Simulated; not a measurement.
**Calculated electric field gradients for CeSiO4**

The cell is a COD entry, ions relaxed with PBE at fixed cell.

```cif
data_CeSiO4
_symmetry_space_group_name_H-M 'I4_1/amd:1'
_symmetry_Int_Tables_number 141
_cell_length_a 6.9564
_cell_length_b 6.9564
_cell_length_c 6.1953
_cell_angle_alpha 90.000
_cell_angle_beta 90.000
_cell_angle_gamma 90.000
loop_
_atom_site_label
_atom_site_type_symbol
_atom_site_symmetry_multiplicity
_atom_site_Wyckoff_symbol
_atom_site_fract_x
_atom_site_fract_y
_atom_site_fract_z
Ce Ce 4 a 0.0000 0.5000 0.2500
Si Si 4 b 0.5000 0.0000 0.2500
O O 16 h 0.5000 0.3194 0.8312
```

One atom of each set is listed; the run and its k-mesh use a cell of 12 atoms with edges of 5.81, 5.81, 5.81 Å.

All values are calculated (DFT, LDA, plane waves and PAW, scalar-relativistic, 420 eV cutoff, Γ-centred 5×5×5 k-points, Fermi–Dirac smearing 0.02 eV), not measured.

C_Q = eQV_zz/h, which is 24.18 MHz for Q = 1 b and V_zz = 10²¹ V/m²; η = (V_xx − V_yy)/V_zz.

17O: I = 5/2, Q = -25.58 mb. Quadrupole moments are those of Pyykkö's year-2017 table.

| site | atoms | first shell | V_zz (10²¹ V/m²) | η | C_Q (MHz) |
| --- | --- | --- | --- | --- | --- |
| Ce | 2 | 8 O at 2.28–2.41 Å | 0.24 | 0.00 | – |
| Si | 2 | 4 O at 1.63 Å | -1.82 | 0.00 | – |
| O | 8 | 1 Si at 1.63 Å, 2 Ce at 2.28–2.41 Å | 3.93 | 0.49 | -2.43 |

An axis of threefold or higher order runs through Ce and Si, so V_zz lies along it and η is zero. At O V_zz points along its shortest bond, to Si (within 4°).

Ce, Si have no stable isotope with a ground-state quadrupole moment in the table, so no C_Q is given.

Without spin–orbit coupling the gradients at and beside Ce can be off by some per cent, at some sites by more.

Hardware: 1 thread of Arm Neoverse V2 (aarch64; 8 cores open to the job, memory cap 2.5 GiB, no GPU), a shared host with a load of 0.5 a core. Wall time 16 s, CPU time 16 s, peak memory 0.53 GiB.
